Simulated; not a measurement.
Method: DFT PBE, scalar-relativistic, plane waves, PAW. Settings: cutoff 420 eV, Γ-centred meshes spaced at most about 0.3 Å⁻¹, and about 0.25 Å⁻¹ or finer for metals (2π included), Gaussian smearing. No spin polarisation.

All energies are static (0 K, no zero-point motion).

Compare these two cells of Ge3Te2S, each relaxed at this level.

A.

```
CELL_PARAMETERS angstrom
4.05509 0.00000 0.00000
0.00000 4.05509 0.00000
0.00000 0.00000 9.50746
ATOMIC_POSITIONS crystal
Ge 0.50000 0.00000 0.61919
Ge 0.00000 0.50000 0.38081
Ge 0.50000 0.50000 0.00000
Te 0.50000 0.00000 0.32555
Te 0.00000 0.50000 0.67445
S 0.00000 0.00000 0.00000
```

B.

```
CELL_PARAMETERS angstrom
5.40893 0.00000 0.00000
-2.70446 4.68427 0.00000
0.00000 0.00000 5.76237
ATOMIC_POSITIONS crystal
Ge 0.33333 0.66667 0.00000
Ge 0.66667 0.33333 0.00000
Ge 0.00000 0.00000 0.50000
Te 0.33333 0.66667 0.50000
Te 0.66667 0.33333 0.50000
S 0.00000 0.00000 0.00000
```

Question: Which would you expect to be lower, and how large is the difference?

Answer: A is lower, by 144 meV/atom. A has space group P-4m2 (No. 115), 26.1 Å³/atom and no gap on its mesh; B has space group P6/mmm (No. 191), 24.3 Å³/atom and no gap. Counting Ge or Te atoms around S (for each partner element, those within 1.25 times its shortest distance or 1.15 times the sum of covalent radii, where it is the nearest in units of that sum or under 1.3; the shortest distance is added where it is long for a bond), A has S 4 from 2.9 Å and B has S 8 from 2.9 Å. Even the lower one lies +0.13 eV/atom against the reference forms of the elements (uncorrected), so neither is stable at this level. In A, Ge on a site of symmetry 2mm is surrounded by 5 Te at 2.79–2.92 Å; Te is surrounded by 5 Ge at 2.79–2.92 Å; S is surrounded by 4 Ge at 2.87 Å; 1 more site not described. In B, Ge on a site of symmetry -6m2 is surrounded by 2 Te at 2.88 Å, 3 Ge at 3.12 Å and 3 S at 3.12 Å; Te is surrounded by 2 Ge at 2.88 Å, 3 Te at 3.12 Å and 3 Ge at 3.12 Å; S is surrounded by 2 Ge at 2.88 Å and 6 Ge at 3.12 Å; 1 more site not described. Both come from invented guesses.

No dispersion correction is applied, so the spacing and binding between layers, chains or molecules are poorly described (P-4m2), and this can change margins and order among such cells. Spin–orbit coupling, which can matter for Te, is left out. The zero gap of P-4m2, P6/mmm may come from the functional, which often closes small gaps. Cells relaxed within their symmetry can be saddle points.
